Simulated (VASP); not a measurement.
# Other small molecules: nudged elastic band

PBE, nudged elastic band, VASP 6.6.1. k mesh: 1 × 1 × 1. Cutoff, mesh and other numerical settings are chosen for each system.

| System | SMILES | Path | Barrier (eV) | Barrier of the reverse step (eV) |
|---|---|---|---|---|
| H₃ | [H].[H][H] | H + H2 exchange | 0.159 | 0.159 |
| C₄H₈ | C=C(C)C | methyl rotation in isobutene | 0.089 | 0.089 |
| C₃H₆ | C=CC | methyl rotation in C3H6_Cs | 0.085 | 0.085 |
| C₄H₁₀ | CCCC | methyl rotation in trans-butane | 0.118 | 0.118 |
| C₃H₈ | CCC | methyl rotation in C3H8 | 0.125 | 0.125 |
| AsH₃ | [AsH3] | AsH3 inversion | 1.805 | 1.805 |

## Input for C₃H₆

INCAR.step1:
```
PREC = Normal ; ENCUT = 600
EDIFF = 1E-6 ; ISMEAR = 0
SIGMA = 0.01 ; ISYM = 0
LREAL = F ; LASPH = T
NELM = 100 ; ALGO = Normal
LWAVE = F ; LCHARG = F
IBRION = 2 ; NSW = 100
ISIF = 2 ; EDIFFG = -0.02
POTIM = 0.5
```

INCAR.step3:
```
PREC = Normal ; ENCUT = 600
EDIFF = 1E-6 ; ISMEAR = 0
SIGMA = 0.01 ; ISYM = 0
LREAL = F ; LASPH = T
NELM = 100 ; ALGO = Normal
LWAVE = F ; LCHARG = F
IBRION = 1 ; POTIM = 0.3
NSW = 200 ; EDIFFG = -0.05
SPRING = -5 ; IMAGES = 3
```

KPOINTS:
```
k-points
0
Gamma
  1 1 1
```

00/POSCAR:
```
H2C
1.0
   11.0000000000      0.0000000000      0.0000000000
    0.0000000000     10.5000000000      0.0000000000
    0.0000000000      0.0000000000      9.0000000000
C H
3 6
Direct
    0.6187628207      0.5122937010      0.5001475136
    0.5013057177      0.5445650042      0.5001474962
    0.3975540760      0.4522689142      0.5001481077
    0.6469214304      0.4125043725      0.5001476556
    0.6907283037      0.5836818059      0.5001468664
    0.4770170916      0.6457419642      0.5001466960
    0.4299250894      0.3532765679      0.5001469479
    0.3389060782      0.4659324960      0.5980457351
    0.3389050406      0.4659333809      0.4022518019
```

01/POSCAR:
```
H2C
1.0
   11.0000000000      0.0000000000      0.0000000000
    0.0000000000     10.5000000000      0.0000000000
    0.0000000000      0.0000000000      9.0000000000
C H
3 6
Direct
    0.6190467978      0.5121848237      0.5002159826
    0.5024349573      0.5460098776      0.5002486320
    0.3999010473      0.4545923758      0.5003991687
    0.6470349977      0.4127348350      0.5001680767
    0.6906716129      0.5834402783      0.5002368760
    0.4772329092      0.6464900293      0.5001974114
    0.4191065622      0.3634007259      0.5559463736
    0.3168226602      0.4899111194      0.5551469393
    0.3677741038      0.4274341418      0.3887693601
```

02/POSCAR:
```
H2C
1.0
   11.0000000000      0.0000000000      0.0000000000
    0.0000000000     10.5000000000      0.0000000000
    0.0000000000      0.0000000000      9.0000000000
C H
3 6
Direct
    0.6183231954      0.5120872316      0.5003310157
    0.5009331954      0.5449898031      0.5003310157
    0.3973189227      0.4524659936      0.5003310157
    0.6464931954      0.4129346602      0.5003310157
    0.6900968318      0.5829115174      0.5003310157
    0.4770040136      0.6456506602      0.5003310157
    0.4002333436      0.3912458443      0.5984817183
    0.3098469785      0.5022202825      0.4993427262
    0.3997759717      0.3916922140      0.4015182817
```

03/POSCAR:
```
H2C
1.0
   11.0000000000      0.0000000000      0.0000000000
    0.0000000000     10.5000000000      0.0000000000
    0.0000000000      0.0000000000      9.0000000000
C H
3 6
Direct
    0.6190182555      0.5122748965      0.5003325627
    0.5023854945      0.5460295294      0.5002636923
    0.3998250996      0.4546572175      0.4999482238
    0.6471176423      0.4128746746      0.5003692040
    0.6906046310      0.5835472483      0.5003905695
    0.4770900163      0.6464830625      0.5003399711
    0.3679106468      0.4270364772      0.6114076614
    0.3170482411      0.4897356884      0.4443008670
    0.4190256212      0.3635594124      0.4439760685
```

04/POSCAR:
```
H2C
1.0
   11.0000000000      0.0000000000      0.0000000000
    0.0000000000     10.5000000000      0.0000000000
    0.0000000000      0.0000000000      9.0000000000
C H
3 6
Direct
    0.6187111882      0.5124735916      0.5002846075
    0.5012081649      0.5445947123      0.5002065524
    0.3976075224      0.4521454572      0.5000171819
    0.6470980987      0.4127843892      0.5002615671
    0.6905962903      0.5838976433      0.5004450555
    0.4767289776      0.6457166652      0.5002642772
    0.3388466969      0.4655783234      0.5978769289
    0.3390413801      0.4657588044      0.4020099030
    0.4301873293      0.3532486203      0.4999627468
```

POSCAR.step1:
```
H2C
1.0
   11.0000000000      0.0000000000      0.0000000000
    0.0000000000     10.5000000000      0.0000000000
    0.0000000000      0.0000000000      9.0000000000
C H
3 6
Direct
    0.6183793852      0.5120181711      0.5001476467
    0.5009893852      0.5449207426      0.5001476467
    0.3973751124      0.4523969330      0.5001476467
    0.6465493852      0.4128655997      0.5001476467
    0.6901530215      0.5828424568      0.5001476467
    0.4770602033      0.6455815997      0.5001476467
    0.4303658397      0.3542112187      0.5001476467
    0.3395766579      0.4656807426      0.5979720911
    0.3395766579      0.4656807426      0.4023232023
```

POSCAR.step2:
```
H2C
1.0
   11.0000000000      0.0000000000      0.0000000000
    0.0000000000     10.5000000000      0.0000000000
    0.0000000000      0.0000000000      9.0000000000
C H
3 6
Direct
    0.6182108160      0.5122253527      0.5003310157
    0.5008208160      0.5451279241      0.5003310157
    0.3972065432      0.4526041146      0.5003310157
    0.6463808160      0.4130727813      0.5003310157
    0.6899844523      0.5830496384      0.5003310157
    0.4768916341      0.6457887813      0.5003310157
    0.3399683515      0.4653150953      0.5984817183
    0.3403166129      0.4647712939      0.4015182817
    0.4302456062      0.3542432254      0.4993427262
```

Commands (each step's output is kept before the next begins):
```
cat potpaw_PBE.64/C/POTCAR potpaw_PBE.64/H/POTCAR > POTCAR
cp INCAR.step1 INCAR
cp POSCAR.step1 POSCAR
mpirun -np 2 vasp_gam > vasp.out
cp POSCAR.step2 POSCAR
mpirun -np 2 vasp_gam > vasp.out
# 00 and 04 hold the relaxed ends, the second shifted as a whole so that the mean position stays; the images between are interpolated (pair-distance (IDPP), through a guessed midpoint)
cp INCAR.step3 INCAR
mpirun -np 3 vasp_gam > vasp.out
```

Cost: 6 timed runs behind this (PBE path search; inputs of 3 to 14 atoms) took 1.8 to 5.8 min of wall time each (median 3.6 min), on 3 to 7 MPI ranks of various AMD EPYC and Intel Xeon processors. The hosts were shared with other jobs, which can slow a run.
